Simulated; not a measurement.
Molecular dynamics on a 2×2×2 supercell (16 atoms) of MgS (zincblende), relaxed with r2SCAN. Forces come from PBEsol: constant energy and volume (NVE), velocities drawn at 300 K, steps of 2 fs. Computed, non-magnetic; the trajectory is short and the cell small, so nothing here is a converged average. The structure comes from a prototype and may be hypothetical.

```yaml
crystal:
  lattice:
    - [0.0, 5.6617536779, 5.6617536779]
    - [5.6617536779, 0.0, 5.6617536779]
    - [5.6617536779, 5.6617536779, 0.0]
  atoms:
    - { symbol: Mg, position: [0.0, 0.0, 0.0] }
    - { symbol: S, position: [0.125, 0.125, 0.125] }
    - { symbol: Mg, position: [0.0, 0.0, 0.5] }
    - { symbol: S, position: [0.125, 0.125, 0.625] }
    - { symbol: Mg, position: [0.0, 0.5, 0.0] }
    - { symbol: S, position: [0.125, 0.625, 0.125] }
    - { symbol: Mg, position: [0.0, 0.5, 0.5] }
    - { symbol: S, position: [0.125, 0.625, 0.625] }
    - { symbol: Mg, position: [0.5, 0.0, 0.0] }
    - { symbol: S, position: [0.625, 0.125, 0.125] }
    - { symbol: Mg, position: [0.5, 0.0, 0.5] }
    - { symbol: S, position: [0.625, 0.125, 0.625] }
    - { symbol: Mg, position: [0.5, 0.5, 0.0] }
    - { symbol: S, position: [0.625, 0.625, 0.125] }
    - { symbol: Mg, position: [0.5, 0.5, 0.5] }
    - { symbol: S, position: [0.625, 0.625, 0.625] }
kpoints:
  mp_grid: { grid: [2, 2, 2] }
hamiltonian:
  xc: pbesol
scf:
  occupations: { method: fermi_dirac, width: 0.026 }
md:
  ensemble: nve
  temperature: 300
  timestep: 2.0
  n_steps: 40
  initial_velocities: maxwell_boltzmann
  seed: 893
```

Run as `dft run input.yaml --threads 4 --pin off --max-ram 3686MiB --backend cpu --events-out ev --progress --plain --runs-dir out`.

Question: How do temperature and energy develop?

Answer: The temperature goes from 300 K to 42 K in 80 fs. The atoms start on their lattice sites with kinetic energy alone, so much of it first passes into potential energy. The conserved energy stays within 0.10 meV an atom. By the last step the atoms have moved 0.15 Å in the root mean square, the drift of the whole cell taken out, 0.22 Å at most.
```tsv
step	t (fs)	T (K)	free energy F from step 0 (meV/atom)	kinetic energy (meV/atom)	largest force (eV/Å)
0	0	300	0.0	36.4	0.00
1	2	297	0.4	35.9	0.17
2	4	286	1.7	34.7	0.34
3	6	270	3.6	32.7	0.50
4	8	248	6.3	30.1	0.65
5	10	223	9.4	27.0	0.79
6	12	195	12.8	23.6	0.92
7	14	166	16.3	20.1	1.03
8	16	138	19.7	16.7	1.13
9	18	112	22.8	13.6	1.20
10	20	91	25.5	11.0	1.26
11	22	74	27.4	9.0	1.29
12	24	64	28.7	7.8	1.31
13	26	60	29.1	7.3	1.30
14	28	63	28.8	7.6	1.26
15	30	71	27.8	8.6	1.21
16	32	85	26.2	10.2	1.15
17	34	102	24.1	12.3	1.08
18	36	122	21.7	14.7	0.99
19	38	143	19.1	17.3	0.90
20	40	164	16.6	19.8	0.80
21	42	183	14.2	22.2	0.70
22	44	200	12.1	24.3	0.63
23	46	214	10.4	25.9	0.58
24	48	224	9.3	27.1	0.54
25	50	229	8.6	27.8	0.51
26	52	230	8.5	27.9	0.46
27	54	226	9.0	27.4	0.44
28	56	218	10.0	26.4	0.51
29	58	206	11.4	24.9	0.57
30	60	190	13.3	23.1	0.62
31	62	173	15.5	20.9	0.67
32	64	153	17.9	18.5	0.74
33	66	132	20.4	16.1	0.83
34	68	112	22.8	13.6	0.92
35	70	93	25.2	11.3	1.00
36	72	76	27.2	9.2	1.08
37	74	61	29.0	7.4	1.14
38	76	51	30.3	6.1	1.20
39	78	44	31.1	5.3	1.24
40	80	42	31.4	5.0	1.26
```

Positions (Å) and forces (eV/Å) at step 40:
```
Mg  -0.094  -0.053  -0.077     0.031   0.137   0.637
S    1.364   1.498   1.308     0.033  -0.384   0.021
Mg   2.855   2.931   0.006     0.000  -0.105  -0.026
S    4.347   4.109   1.537    -0.253   0.557  -0.220
Mg   2.868   0.164   2.799    -0.175  -0.204  -0.502
S    4.259   1.450   4.227    -0.233   0.406   0.601
Mg   5.837   2.719   2.893    -0.350   0.395   0.171
S    7.197   4.315   4.137    -0.322   0.125   0.471
Mg  -0.099   2.805   2.765     0.448  -0.176   0.055
S    1.266   4.138   4.281     0.628   0.174  -0.172
Mg   2.818   5.607   2.888     0.199  -0.660   0.140
S    4.230   7.091   4.220    -0.402   0.007   0.056
Mg   2.697   2.877   5.805     0.647  -0.022  -0.309
S    4.313   4.294   7.116    -0.667   0.401  -0.702
Mg   5.675   5.808   5.618    -0.234  -1.161  -0.415
S    7.062   6.917   7.107     0.650   0.511   0.194
```

Cost: the PBEsol dynamics run behind this (16 atoms in its input) took 2.4 min of wall time on 4 threads (processor not recorded). The program was a development build.
